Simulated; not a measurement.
Structure: SnC₂ as one 6-atom ordering (P3m1) on the diamond lattice (it has left that coordination), at its r2SCAN minimum. Space group P3m1 (No. 156), trigonal; a = 3.341 Å, c = 8.062 Å in the conventional setting, 12.99 Å³ an atom. Around C lie 3 C at 2.01 Å and 1 Sn at 2.16 Å; around C lie 1 C at 1.47 Å and 3 Sn at 2.12 Å; around C lie 4 Sn at 2.11–2.13 Å; around C lie 4 C at 1.47–2.01 Å; around Sn lie 4 C at 2.12–2.13 Å; around Sn lie 4 C at 2.11–2.16 Å.

```
C Sn
1.0
     3.34142    0.00000    0.00000
    -1.67071    2.89376    0.00000
     0.00000    0.00000    8.06152
C Sn
4 2
Direct
  0.00000 0.00000 0.96532
  0.66667 0.33333 0.71281
  0.33333 0.66667 0.33978
  0.66667 0.33333 0.89456
  0.33333 0.66667 0.60447
  0.00000 0.00000 0.23306
```

The questions ask for values computed with a plane-wave code on this geometry. Note: simulated data, non-magnetic, for a generated structure that need not be the stable one.

**Question.** What gap does PBE give, and where are the band edges?

**Answer.** PBE gives no gap: the lowest nominally empty band dips 0.30 eV below the top of the last filled one (its bottom at A, the top at Γ), so the cell is a metal or semimetal at this level.

**Question.** Estimate the gap with PBE+SOC on 12×12×4.

**Answer.** PBE+SOC gives no gap: the lowest nominally empty band dips 0.25 eV below the top of the last filled one (its bottom at A, the top at Γ), so the cell is a metal or semimetal at this level.

**Question.** How does the gap change from PBE to r2SCAN (12×12×4)?

**Answer.** r2SCAN gives no gap: the lowest nominally empty band dips 0.29 eV below the top of the last filled one (its bottom at A, the top at Γ), so the cell is a metal or semimetal at this level.

**Question.** What do these levels agree on?

**Answer.** No level opens a gap, but no hybrid is among them, and semilocal functionals can close a real gap.

Only the levels marked +SOC include spin-orbit coupling.

Time and hardware: 5 timed runs behind this (inputs of 6 atoms) took 2.1 to 17 s of wall time each (median 10 s), on 4 threads of AMD EPYC 9R45 (Zen 5). For example: PBE band structure, 2.1 s; r2SCAN single point, 3.5 s; PBE relaxation, 15 s; r2SCAN relaxation, 17 s. Launch command: `dft run input.yaml --threads 4 --pin off --max-ram 6451MiB --backend cpu --events-out ev --progress --plain --runs-dir out`. Each time covers all that its run computed. The hosts were shared, so the times are rough. The program was a development build.
